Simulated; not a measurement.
## PdAu: equation of state with PBE

PdAu:

```
CELL_PARAMETERS angstrom
0.00000 2.43460 2.43460
2.43460 0.00000 2.43460
2.43460 2.43460 0.00000
ATOMIC_POSITIONS crystal
Pd 0.00000 0.00000 0.00000
Au 0.50000 0.50000 0.50000
```

The cell was built by a generator and needn't be a form met in nature.

```
Program             : unnamed code
Task                : equation of state
Functional          : PBE
Potentials or basis : all-electron LAPW, scalar-relativistic
Basis error allowed : 0.0005 eV/atom
k mesh              : 9 × 9 × 9
Occupations         : fermi-dirac, width 0.05 eV
Spin                : no spin polarisation
```

```
Equilibrium volume : outside the volumes run
```

Energy against volume, from the lowest point:
```
volume (Å³/atom)  energy (meV/atom)
          13.565             794.88
          13.853             618.79
          14.142             462.65
          14.430             324.43
          14.719             202.31
          15.008              94.65
          15.296               0.00
```

All runs of the series together: 2.9 min on 1 thread of Arm Neoverse V1 (shared host).

The run has no spin-orbit coupling, so splittings on Au are missing.
